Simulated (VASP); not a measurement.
# TiPbO4 (F-43m) in VASP: a series of runs

One crystal, TiPbO4, is run at these levels: PBE; tasks: relaxation of cell and atoms.

Everything below comes from runs of VASP 6.6.1. Logs are shortened: lines on timing, memory, paths and dates and some standing lists are left out, and cuts for length are marked.

**1. Starting point**

The structure is cubic, space group F-43m (No. 216). Conventional cell: a = 6.829 Å, b = 6.829 Å, c = 6.829 Å, α = 90.00°, β = 90.00°, γ = 90.00°. Ti (site symmetry -43m) has 12 O at 2.83 Å and 4 Pb at 2.96 Å as nearest neighbours. Pb (site symmetry -43m) has 12 O at 2.83 Å and 4 Ti at 2.96 Å as nearest neighbours. Around O (site symmetry 3m) lie 6 O at 2.41 Å.

The cell was built by a generator and needn't be a form met in nature.

**2. Relaxation of cell and atoms, PBE**

File INCAR:

```
PREC     = Normal         # precision mode
ENCUT    = 520            # plane-wave cutoff, eV
EDIFF    = 1E-4           # SCF threshold, eV
ISMEAR   = 0              # smearing method
SIGMA    = 0.15           # smearing width, eV
LREAL    = False          # projectors in reciprocal space
LASPH    = True           # aspherical terms in the spheres
NELM     = 60             # most SCF steps
ALGO     = Fast           # electronic algorithm
ISIF     = 3              # what is computed and relaxed
LWAVE    = False          # write WAVECAR
LCHARG   = False          # write CHGCAR
GGA      = PE             # functional
IBRION   = 2              # ionic algorithm
NSW      = 24             # ionic steps
EDIFFG   = -0.08          # ionic threshold
```

File KPOINTS:

```
regular mesh
0
Gamma
  4 4 4
```

File POSCAR:

```
TiPbO4
1.0
    0.0000000000      3.4143922100      3.4143922100
    3.4143922100      0.0000000000      3.4143922100
    3.4143922100      3.4143922100      0.0000000000
Ti Pb O
1 1 4
Direct
    0.7500000000      0.7500000000      0.7500000000
    0.0000000000      0.0000000000      0.0000000000
    0.3749920000      0.8750240000      0.3749920000
    0.8750240000      0.3749920000      0.3749920000
    0.3749920000      0.3749920000      0.8750240000
    0.3749920000      0.3749920000      0.3749920000
```

Potentials or basis: VASP PAW PBE potentials, release 64 (Ti_sv, Pb_d, O).

The run is started by

```sh
$ cat potpaw_PBE.64/Ti_sv/POTCAR potpaw_PBE.64/Pb_d/POTCAR potpaw_PBE.64/O/POTCAR > POTCAR
$ mpirun -np 1 vasp_std > vasp.out
```

OUTCAR:

```text
PREC = Normal
   ENCUT = 520
   EDIFF = 1E-4
   ISMEAR = 0
   LREAL = False
   LASPH = True
   NELM = 60
   ISIF = 3
   GGA = PE
   IBRION = 2
   NSW = 24
   EDIFFG = -0.08

 ion  position               nearest neighbor table
   1  0.750  0.750  0.750-   2 2.96   2 2.96   2 2.96   2 2.96
   2  0.000  0.000  0.000-   3 2.83   4 2.83   5 2.83   3 2.83   4 2.83   6 2.83   4 2.83   5 2.83
                             6 2.83   3 2.83   5 2.83   6 2.83   1 2.96   1 2.96   1 2.96   1 2.96
   3  0.375  0.875  0.375-   2 2.83   2 2.83   2 2.83
   4  0.875  0.375  0.375-   2 2.83   2 2.83   2 2.83
   5  0.375  0.375  0.875-   2 2.83   2 2.83   2 2.83
   6  0.375  0.375  0.375-   2 2.83   2 2.83   2 2.83

  LATTYP: Found a face centered cubic cell.
 ALAT       =     6.8287844200

  Lattice vectors:

 A1 = (   0.0000000000,   3.4143922100,   3.4143922100)
 A2 = (   3.4143922100,   0.0000000000,   3.4143922100)
 A3 = (   3.4143922100,   3.4143922100,   0.0000000000)

Analysis of symmetry for initial positions (statically):
=====================================================================
 Subroutine PRICEL returns:
 Original cell was already a primitive cell.

 Routine SETGRP: Setting up the symmetry group for a
 face centered cubic supercell.

 Subroutine GETGRP returns: Found 24 space group operations
 (whereof 24 operations were pure point group operations)
 out of a pool of 48 trial point group operations.

The static configuration has the point symmetry T_d .

Analysis of symmetry for dynamics (positions and initial velocities):
=====================================================================
 Subroutine PRICEL returns:
 Original cell was already a primitive cell.

 Routine SETGRP: Setting up the symmetry group for a
 face centered cubic supercell.

 Subroutine GETGRP returns: Found 24 space group operations
 (whereof 24 operations were pure point group operations)
 out of a pool of 48 trial point group operations.

The dynamic configuration has the point symmetry T_d .

 Subroutine INISYM returns: Found 24 space group operations
 (whereof 24 operations are pure point group operations),
 and found     1 'primitive' translations

----------------------------------------------------------------------------------------

                                     Primitive cell

  volume of cell :      79.6105

  direct lattice vectors                    reciprocal lattice vectors
     0.000000000  3.414392210  3.414392210    -0.146438947  0.146438947  0.146438947
     3.414392210  0.000000000  3.414392210     0.146438947 -0.146438947  0.146438947
     3.414392210  3.414392210  0.000000000     0.146438947  0.146438947 -0.146438947

  length of vectors
     4.828679771  4.828679771  4.828679771     0.253639696  0.253639696  0.253639696

  position of ions in fractional coordinates (direct lattice)
     0.750000000  0.750000000  0.750000000
     0.000000000  0.000000000  0.000000000
     0.374992000  0.875024000  0.374992000
     0.875024000  0.374992000  0.374992000
     0.374992000  0.374992000  0.875024000
     0.374992000  0.374992000  0.374992000

  ion indices of the primitive-cell ions
   primitive index   ion index
                 1           1
                 2           2
                 3           3
                 4           4
                 5           5
                 6           6

----------------------------------------------------------------------------------------

 KPOINTS: regular mesh

Automatic generation of k-mesh.
 Grid dimensions read from file:
 generate k-points for:    4    4    4

 Generating k-lattice:

  Cartesian coordinates                     Fractional coordinates (reciprocal lattice)
    -0.036609737  0.036609737  0.036609737     0.250000000  0.000000000  0.000000000
     0.036609737 -0.036609737  0.036609737     0.000000000  0.250000000  0.000000000
     0.036609737  0.036609737 -0.036609737     0.000000000  0.000000000  0.250000000

  Length of vectors
     0.063409924  0.063409924  0.063409924

  Shift w.r.t. Gamma in fractional coordinates (k-lattice)
     0.000000000  0.000000000  0.000000000

 Subroutine IBZKPT returns following result:
 ===========================================

 Found      8 irreducible k-points:

 Following reciprocal coordinates:
            Coordinates               Weight
  0.000000  0.000000  0.000000      1.000000
  0.250000  0.000000  0.000000      8.000000
  0.500000  0.000000  0.000000      4.000000
  0.250000  0.250000  0.000000      6.000000
  0.500000  0.250000  0.000000     24.000000
 -0.250000  0.250000  0.000000     12.000000
  0.500000  0.500000  0.000000      3.000000
 -0.250000  0.500000  0.250000      6.000000
   k-points           NKPTS =      8   k-points in BZ     NKDIM =      8   number of bands    NBANDS=     30
   number of dos      NEDOS =    301   number of ions     NIONS =      6
   total plane-waves  NPLWV =  21952
   dimension x,y,z NGX =    28 NGY =   28 NGZ =   28
   dimension x,y,z NGXF=    56 NGYF=   56 NGZF=   56
   ions per type =               1   1   4
   NGX,Y,Z   is equivalent  to a cutoff of   9.64,  9.64,  9.64 a.u.
   NGXF,Y,Z  is equivalent  to a cutoff of  19.28, 19.28, 19.28 a.u.
 SYSTEM =  unknown system
   PREC   = normal    normal or accurate (medium, high low for compatibility)
   ISTART =      0    job   : 0-new  1-cont  2-samecut
   ICHARG =      2    charge: 1-file 2-atom 10-const
   ISPIN  =      1    spin polarized calculation?
   LNONCOLLINEAR =      F non collinear calculations
   LSORBIT =      F    spin-orbit coupling
   LASPH  =      T    aspherical Exc in radial PAW
   ENCUT  =  520.0 eV  38.22 Ry    6.18 a.u.   8.98  8.98  8.98*2*pi/ulx,y,z
   NELM   =     60;   NELMIN=  2; NELMDL= -5     # of ELM steps
   EDIFF  = 0.1E-03   stopping-criterion for ELM
   LREAL  =      F    real-space projection
   EDIFFG = -.8E-01   stopping-criterion for IOM
   NSW    =     24    number of steps for IOM
   IBRION =      2    ionic relax: 0-MD 1-quasi-New 2-CG
   NFREE  =      1    steps in history (QN), initial steepest desc. (CG)
   ISIF   =      3    stress and relaxation
   ISYM   =      2    0-nonsym 1-usesym 2-fastsym
   POTIM  = 0.5000    time-step for ionic-motion
   TEBEG  =    0.0;   TEEND  =   0.0 temperature during run
   PSTRESS=    0.0 pullay stress
   NELECT =      50.0000    total number of electrons
   NUPDOWN=      -1.0000    fix difference up-down
   EMIN   =  10.00;   EMAX   =-10.00  energy-range for DOS
   EFERMI =   0.00;   METHOD = LEGACY
   ISMEAR =     0;   SIGMA  =   0.15  broadening in eV -4-tet -1-fermi 0-gaus
   EFERMI_NEDOS =   21; number of points for ismear=-14 and -15
   IALGO  =     68    algorithm
   IMIX   =      4    mixing-type and parameters
     AMIX     =   0.40;   BMIX     =  1.00
     AMIX_MAG =   1.60;   BMIX_MAG =  1.00
  volume/ion in A,a.u.               =      13.27        89.54
  Fermi-wavevector in a.u.,A,eV,Ry     =   1.401979  2.649356 26.742855  1.965544
  Thomas-Fermi vector in A             =   2.524786
   LORBIT       =      0    0 simple, 1 ext, 2 COOP (PROOUT), +10 PAW based schemes
   GGA     = PE    functional components
   LHFCALC =     F    Hartree Fock is set to
   AEXX    =    0.0000 exact exchange contribution
   IVDW    =     0    specifies the selected vdW correction
   LEPSILON=     F    determine dielectric tensor
   LRPA    =     F    only Hartree local field effects (RPA)
 conjugate gradient relaxation of ions
 non-spin polarized calculation
 RMM-DIIS sequential band-by-band and
 Gauss-broadening in eV      SIGMA  =   0.15
  energy-cutoff  :      520.00
  volume of cell :       79.61
 maximum number of plane-waves:      2164
   NGX = 17   NGY = 17   NGZ = 17

--------------------------------------- Ionic step        1  -------------------------------------------

 number of electron      50.0000020 magnetization

 Free energy of the ion-electron system (eV)
  ---------------------------------------------------
  ext. energy  EPLUGINS =         0.00000000
  ---------------------------------------------------
  free energy    TOTEN  =       -27.84989787 eV

  energy without entropy =      -27.73263160  energy(sigma->0) =      -27.79126474

------------------------ aborting loop because EDIFF is reached ----------------------------------------

  FORCE on cell =-STRESS in cart. coord.  units (eV):
  Direction    XX          YY          ZZ          XY          YZ          ZX
  --------------------------------------------------------------------------------------
  -------------------------------------------------------------------------------------
  Total       -6.4147439     -6.4147439     -6.4147439      0.0000000      0.0000000      0.0000000
  in kB     -129.0980509   -129.0980509   -129.0980509      0.0000000      0.0000000      0.0000000
  external PRESSURE =    -129.0980509 kB  Pullay stress =       0.0000000 kB
[... 145 lines left out ...]
  energy  without entropy=      -28.2470698167  energy(sigma->0) =      -28.29302882

--------------------------------------- Ionic step        5  -------------------------------------------

 number of electron      49.9999970 magnetization

 Free energy of the ion-electron system (eV)
  ---------------------------------------------------
  ext. energy  EPLUGINS =         0.00000000
  ---------------------------------------------------
  free energy    TOTEN  =       -28.34045958 eV

  energy without entropy =      -28.24816559  energy(sigma->0) =      -28.29431258

 E-fermi :   7.1387     XC(G=0): -11.8763

 val. band max:        7.0618614938   @ k =   0.5000   0.5000   0.0000
 cond. band min:       7.1949533261   @ k =  -0.2500   0.5000   0.2500
 fundamental gap:      0.1330918323
 Fermi energy:         7.1387098355

 k-point     1 :       0.0000    0.0000    0.0000
  band No.  band energies     occupation
      1     -51.1422      2.00000
      2     -27.3754      2.00000
      3     -27.3754      2.00000
      4     -27.3754      2.00000
      5     -12.6032      2.00000
      6     -10.1232      2.00000
[... 286 lines left out ...]
  FREE ENERGIE OF THE ION-ELECTRON SYSTEM (eV)
  ---------------------------------------------------
  free  energy   TOTEN  =       -28.3404595783 eV

  energy  without entropy=      -28.2481655899  energy(sigma->0) =      -28.29431258

 reached required accuracy - stopping structural energy minimisation
```

Run time: 52 s. Hardware: 1 thread of Intel Xeon 6975P-C (Granite Rapids), shared host; peak memory 0.17 GiB.

What came out:

```
Free energy                            : -28.3405 eV
Relaxed volume                         : 11.52 Å³/atom
Relaxed cell                           : a = 4.607 Å, b = 4.607 Å, c = 4.607 Å, α = 60.00°, β = 60.00°, γ = 60.00°
Space group after relaxing (to 0.05 Å) : F-43m (No. 216)
Energy gained by relaxing              : 81.8 meV/atom
Ionic steps                            : 5
Pressure after relaxing                : -0.1 GPa
Band gap on the k mesh                 : none (metal or under the smearing width)
```

The path:
| step | energy change (eV) | largest force (eV/Å) | pressure (GPa) | volume (Å³) |
| --- | --- | --- | --- | --- |
| 1 | 0.0000 | 0.1514 | -12.91 | 79.61 |
| 2 | -0.4816 | 0.1020 | 1.93 | 67.92 |
| 3 | -0.4890 | 0.1083 | 0.23 | 68.92 |
| 4 | -0.4891 | 0.1103 | -0.17 | 69.13 |
| 5 | -0.4906 | 0.0233 | -0.07 | 69.14 |

Final structure:
```
Ti Pb O
1.0
     0.00000    3.25754    3.25754
     3.25754    0.00000    3.25754
     3.25754    3.25754    0.00000
Ti Pb O
1 1 4
Direct
  0.75000 0.75000 0.75000
  0.00000 0.00000 0.00000
  0.37599 0.87202 0.37599
  0.87202 0.37599 0.37599
  0.37599 0.37599 0.87202
  0.37599 0.37599 0.37599
```

Caveat: the k mesh is coarse (spacing up to 0.40 Å⁻¹), so the values aren't converged; semilocal functionals often make such compounds metallic where correlation or magnetic order opens a gap, which also shifts bond lengths; the relaxation stopped at a loose force limit of 0.08 eV/Å, so its end isn't a converged minimum. Spin-orbit coupling is left out, which matters for the levels of Pb.

(Part 1 of 2 ends here.)
